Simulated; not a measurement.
The elements of this relaxed trial crystal are hidden behind letters.

```
lattice vectors (Å)
   3.0948    0.0000    0.0000
  -1.5474    2.6802    0.0000
   0.0000    0.0000   10.7995
fractional positions
X 0.6667 0.3333 0.2466
X 0.6667 0.3333 0.7534
X 0.3333 0.6667 0.5000
Z 0.3333 0.6667 0.0000
Q 0.0000 0.0000 0.8846
Q 0.0000 0.0000 0.3733
Q 0.0000 0.0000 0.1154
Q 0.0000 0.0000 0.6267
```

Computed with DFT PBE, scalar-relativistic, plane waves, PAW. The final run on the 8-atom cell used 420 eV, a Γ-centred 12×12×4 mesh, 0.10 eV smearing and no spin polarisation.

- Space group: P-6m2 (No. 187)
- Conventional cell: a = 3.095 Å, c = 10.800 Å
- Volume per atom: 11.20 Å³
- Density: 11.47 g/cm³
- Formation energy: −1.31 eV/atom
- Gap on the 12×12×4 mesh of the 8-atom cell: 0 eV (a metal)

Energies are uncorrected and count from the elements' standard states at the same level.

Question: X is a d-block element of period 6, Z is a p-block element of period 3 and Q is a p-block element of period 2. Which elements are they?

Answer: X = Hf, Z = Al, Q = N, so the formula is Hf3AlN4. Density times volume gives a mean mass of 11.47 × 11.20/1.6605 = 77.4 u per atom, and this set has 77.3 u. Hf on a site of symmetry 3m has 6 N at 2.25–2.28 Å, 9 Hf at 3.09–3.27 Å and 3 Al at 3.21 Å; Al is surrounded by 6 N at 2.18 Å, 6 Al at 3.09 Å and 6 Hf at 3.21 Å; N on its first site has 3 Al at 2.18 Å, 3 Hf at 2.28 Å and 1 N at 2.49 Å; 2 more sites not described. Other sets within the hints have nearly the same mass, so mass alone doesn't settle it; this one was computed.

These runs have no spin–orbit coupling, which can matter for Hf. A structure relaxed within its symmetry needn't be a true minimum. Another cell of Hf3AlN4 relaxed alike, in P4/mmm, lies 121 meV/atom lower, so this cell isn't the stable form at this level.

Wall times with 8 atoms in the input, where recorded: PBE single point, 9.4 s; PBE cell relaxation (3 runs), 68 s to 2.6 min each. They ran on one thread of Intel Xeon Platinum 8259CL (Skylake/Cascade Lake). Launch command: `dft run input.yaml --threads 1 --pin off --max-ram 2560MiB --backend cpu --events-out ev --progress --plain --runs-dir out`. The times give a sense of scale, and aren't a controlled comparison. The hosts were shared with other jobs. The program was a development build.
